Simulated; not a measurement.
input.yaml

```yaml
crystal:
  lattice:
    - [-2.2438589898, 2.2438589898, 1.2251470084]
    - [2.2438589898, -2.2438589898, 1.2251470084]
    - [2.2438589898, 2.2438589898, -1.2251470084]
  atoms:
    - { symbol: Mn, position: [0.0, 0.0, 0.0], spin: 3.0 }
    - { symbol: Mn, position: [0.75, 0.25, 0.5], spin: -3.0 }
hamiltonian:
  xc: pbe
  pseudopotentials:
    kind: paw
    paw:
      Mn: "pseudopotentials/Mn.paw"
basis:
  ecutwfc: 420
  fft_grid_basis: typed
kpoints:
  mp_grid: { grid: [14, 14, 10], shift: [0, 0, 0] }
magnetization:
  spin_polarized: true
scf:
  occupations: { method: fermi_dirac, width: 0.05 }
relax:
  max_steps: 60
  f_tol: 0.01
  cell: {}
output:
  write_density: true
  write_potential: true
  elf: true
  volumetric_format: npy
```

and its output:

```
Warning: crystal.symmetry: narrowed to the stabiliser of the k-point mesh — unitary ops 8 → 2; excluded 6 operations that carry a point of the 14×14×10 mesh (shift [0, 0, 0]) off the mesh (the run samples exactly the mesh kpoints.mp_grid names, as under crystal.symmetry.detect: false, and its converged state has the mesh's symmetry, not the crystal's; ε∞, the Born charges and the force constants of a linear response (`dielectric:` by the response, `phonons.method: dfpt`) are averaged over those of the crystal's operations that the state keeps within a tolerance, where `mesh_tensors`, `unaveraged_element` or `gamma_mean_max_change_ev_ang2` stands beside them; a row that `dielectric.field_direction` solves alone is averaged likewise, with nothing beside; a Γ-centred mesh of equal divisions is mapped onto itself by every operation and keeps the whole group, as does a half-shifted one under kpoints.further_shifts: images)
Engine: dft, x86_64-unknown-linux-gnu
Pseudopotentials: kind: paw
Pseudopotential: Mn, paw, valence charge 15, recommended cutoff 420 eV (normal) 
Functional definition: PBE
  parameter kappa = 0.804
  parameter beta = 0.06672455060314922
  exchange = pbe_x(kappa = kappa, mu = beta*pi^2/3)
  correlation = pbe_c(beta = beta)
Crystal: 2 atoms, lattice volume = 24.674 Å³
Basis set: ecut = 420 eV, 485 PW (Γ), exchange–correlation on 48×48×48 points (8 copies of the dense FFT grid, shifted against one another)
Bands: 22, of which v1, the nominal top of the filled ones, is band 15 counted from 1 (14 counted from 0)
Symmetry: 2 space group operations
k-points: 534 of 1960 (time reversal used)
Non-local potential: Mn, projectors of the file, l = 0: 3, l = 1: 2, l = 2: 3, l = 3: 1
PAW form: soft (Blöchl's): semilocal exchange-correlation on the pseudo side does not see the compensation charge
PAW one-centre angular grid: Mn, 590 points (default); XC on 64 Gauss nodes
Initial density: superposition of atomic densities (chi_scale 0.1, normalization cell)
Starting moments: Σ|m| = 6 μB on 2 of 2 sites
Initial wavefunctions: pseudopotential atomic-orbital guess
Functional: x = pbe(κ = 0.804, μ = 0.2195149727645171), c = pbe(β = 0.06672455060314922)
SCF iter   1: F=—  HF=-7795.607693 eV  |F-HF|=—  |Δ(HF+E_count)|=         —  Δρ=5.53e-2 (↑5.53e-2 ↓5.53e-2)  dr2=1.59e0  dr2_m=1.85e-1  M=-0.000 μB ∫|m|=5.213 μB  β_m=0.30  ethr=3.10e-3  ⟨swp⟩=3.7  Hψ=85063  notcnv=0  defer=1
Mixer restart at iter 1: flushing history
SCF iter   2: F=—  HF=-7795.160113 eV  |F-HF|=—  |Δ(HF+E_count)|=   4.48e-1  Δρ=2.27e-2 (↑2.27e-2 ↓2.27e-2)  dr2=1.99e-1  dr2_m=5.11e-2  M=0.000 μB ∫|m|=5.273 μB  β_m=0.38  ethr=3.10e-3  ⟨swp⟩=2.6  Hψ=39690  notcnv=0  defer=1470
SCF iter   3: F=—  HF=-7795.621035 eV  |F-HF|=—  |Δ(HF+E_count)|=         —  Δρ=6.50e-2 (↑6.50e-2 ↓6.50e-2)  dr2=2.55e-1  dr2_m=8.70e-1  M=-0.000 μB ∫|m|=4.231 μB  β_m=1.00  ethr=6.64e-4  ⟨swp⟩=2.5  Hψ=34242  notcnv=0  defer=1470
Mixer restart at iter 3: flushing history
SCF iter   4: F=—  HF=-7797.281639 eV  |F-HF|=—  |Δ(HF+E_count)|=    1.66e0  Δρ=8.59e-2 (↑8.59e-2 ↓8.59e-2)  dr2=3.21e0  dr2_m=6.20e-1  M=0.000 μB ∫|m|=5.076 μB  β_m=0.38  ethr=1.67e-4  ⟨swp⟩=4.2  Hψ=62576  notcnv=0  defer=1470
SCF iter   5: F=—  HF=-7796.685498 eV  |F-HF|=—  |Δ(HF+E_count)|=   5.96e-1  Δρ=3.54e-2 (↑3.54e-2 ↓3.54e-2)  dr2=2.45e-1  dr2_m=1.81e-1  M=-0.000 μB ∫|m|=4.088 μB  β_m=0.33  ethr=1.67e-4  ⟨swp⟩=4.5  Hψ=71988  notcnv=0  defer=643
SCF iter   6: F=—  HF=-7796.528867 eV  |F-HF|=—  |Δ(HF+E_count)|=   1.57e-1  Δρ=6.20e-3 (↑6.20e-3 ↓6.20e-3)  dr2=1.01e-2  dr2_m=5.97e-3  M=0.000 μB ∫|m|=4.351 μB  β_m=0.67  ethr=1.67e-4  ⟨swp⟩=3.0  Hψ=56374  notcnv=0  defer=866
...
SCF iter  14: F=—  HF=-7797.288883 eV  |F-HF|=—  |Δ(HF+E_count)|=  1.27e-11  Δρ=1.02e-7 (↑4.78e-8 ↓1.02e-7)  dr2=2.58e-12  dr2_m=4.84e-13  M=0.000 μB ∫|m|=1.560 μB  β_m=0.87  ethr=1.00e-12  ⟨swp⟩=1.0  Hψ=23496  notcnv=0
SCF iter  15: F=-7797.288883 eV  HF=-7797.288883 eV  |F-HF|=1.09e-11  |Δ(HF+E_count)|=  1.27e-11  Δρ=1.47e-7 (↑9.98e-8 ↓1.47e-7)  dr2=1.21e-11  dr2_m=1.44e-13  M=0.000 μB ∫|m|=1.560 μB  ethr=1.00e-12  ⟨swp⟩=5.0  Hψ=112998  notcnv=0
SCF 14 converged in 15 iterations: F = -7797.288883 eV  dr2 = 1.21e-11
relax step  14: F+E_penalty+E_count = -7797.28888305 eV  Δ(F+E_penalty+E_count) = +3.426e-7 eV  max|allowed force component| = 1.804e-4 eV/Å  Δτ_max = 0.0000 Å  P = +0.001 GPa  Ω = 21.754 Å³  energy of the carried Pulay correction = +1.098e-3 eV  (15 SCF iters, accepted)
iter 1 solved again at ethr=2.07e-11 eV; its pass at ethr=3.10e-3 eV (dr2=6.20e-9 eV) is discarded
SCF iter   1: F=—  HF=-7797.288883 eV  |F-HF|=—  |Δ(HF+E_count)|=         —  Δρ=1.48e-5 (↑1.48e-5 ↓1.48e-5)  dr2=4.23e-9  dr2_m=4.17e-8  M=0.000 μB ∫|m|=1.560 μB  β_m=0.65  ethr=2.07e-11  ⟨swp⟩=3.5  Hψ=140744  notcnv=0
SCF iter   2: F=—  HF=-7797.288883 eV  |F-HF|=—  |Δ(HF+E_count)|=   1.91e-8  Δρ=5.83e-6 (↑5.83e-6 ↓5.82e-6)  dr2=2.55e-9  dr2_m=5.72e-9  M=0.000 μB ∫|m|=1.560 μB  β_m=0.60  ethr=1.41e-11  ⟨swp⟩=2.4  Hψ=44869  notcnv=0
Step cancelled. What follows is not a result of the run: it is the report of the last solve that finished, which converged after 15 SCF iterations.
Magnetization: 0.0000 μB (15.0000 up, 15.0000 down)
Absolute magnetization: 1.5602 μB (∫|ρ↑−ρ↓|, with the PAW one-centre terms)
Spin contamination: 0.3981 ħ² per cell (⟨S²⟩ above its minimum at these occupations)
Per-site moments (μB) at R_I (Å): [(0.7325059531057336, 0.9637902326890041), (-0.7325031503126961, 0.9637902326890041)]
Free energy (F): -7797.288883 eV
Harris-Foulkes:  -7797.288883 eV  (|F-HF|=1.09e-11)
Internal energy: -7797.259218 eV  (E = F + TS)
E sigma→0 (E₀):  -7797.274051 eV
Entropy (-TS):   -0.029665 eV (-14.832 meV/atom)
Fermi energy:    20.299656 eV
--- Per-component energies (eV) ---
  E_band       = -321.786003
  E_kinetic    = 617.380362
  E_local      = -3168.944265  (includes V_loc(G=0)·N_el)
  E_nonlocal   = 475.115142
  E_hartree    = 1319.913201
  E_xc         = -231.459009
  E_vxc        = -296.617741  (∫ρ·V_xc dr)
  E_paw        = -2594.209369  (= ΣΔE_a)
  E_vpaw       = -588.545712  (= ΣTr[D̂ρ^β])
  E_aug_tail   = -0.000017  (compensation charges beyond the density's cutoff)
  E_ewald      = -4215.055263
  E_smearing   = -0.029665  (= −TS)
  E_closure    = 0.000000  (closes the sum)
  Σ components = -7797.288883   (vs F -7797.288883, Δ=0.00e0)
--- Forces (eV/Å), atoms counted from 1 ---
  atom   1  Mn    -0.00018041     0.00018041     0.00000000
  atom   2  Mn     0.00018040    -0.00018040    -0.00000000
  max |Σ_I F_I| component: 9.18e-10 eV/Å
--- Stress (GPa, compression-positive) ---
       -0.064191      -0.002183       0.003736
       -0.002183      -0.064191       0.003736
        0.003736       0.003736      -0.062769
  P = ⅓ Tr σ = -0.0637 GPa (-0.637 kbar)
--- Band table (eV; the first three rows and the last of 1068) ---
  k-point 0 ↑: bands = ["-59.5275", "-58.6666", "-28.5275", "-27.9974", "-27.9665", "-27.2313", "-27.2071", "-27.1364", "11.7538", "15.6052", "18.2742", "18.6589", "18.9879", "19.3563", "20.0401", "20.1057", "20.2394", "21.2554", "21.3425", "22.0994", "29.8912", "38.6276"]
  k-point 1 ↑: bands = ["-59.5263", "-58.6679", "-28.5109", "-27.9968", "-27.9669", "-27.2490", "-27.2081", "-27.1355", "11.8693", "15.5922", "18.2609", "18.5856", "19.0051", "19.4234", "19.9375", "20.1755", "20.2305", "21.0100", "21.2500", "22.0953", "30.4133", "38.7547"]
  k-point 2 ↑: bands = ["-59.5231", "-58.6715", "-28.4650", "-27.9951", "-27.9680", "-27.2977", "-27.2105", "-27.1335", "12.2088", "15.5264", "18.2214", "18.4609", "19.0625", "19.4874", "19.7099", "20.1701", "20.1950", "20.4204", "21.2705", "22.0753", "31.7545", "39.1001"]
  k-point 533 ↓: bands = ["-59.4558", "-58.6205", "-28.4674", "-28.4061", "-28.0389", "-27.4772", "-27.2887", "-27.2104", "15.4684", "15.5391", "17.2149", "17.5111", "19.9321", "20.9206", "20.9651", "21.0206", "21.2094", "21.9295", "22.0341", "22.2152", "29.5327", "29.6031"]
End of that report.
Error: SIGTERM received: cancelled by the caller after 2 completed SCF iterations
```

The run was cut off at its time limit.

Run time: the PBE relaxation behind this (2 atoms in its input) was stopped at its time limit after 30 min of wall time on one thread of Intel Xeon Platinum 8259CL (Skylake/Cascade Lake). Command: `dft run input.yaml --threads 1 --pin off --max-ram 3584MiB --backend cpu --events-out ev --progress --plain --runs-dir out`. The host was shared, and the program was a development build.
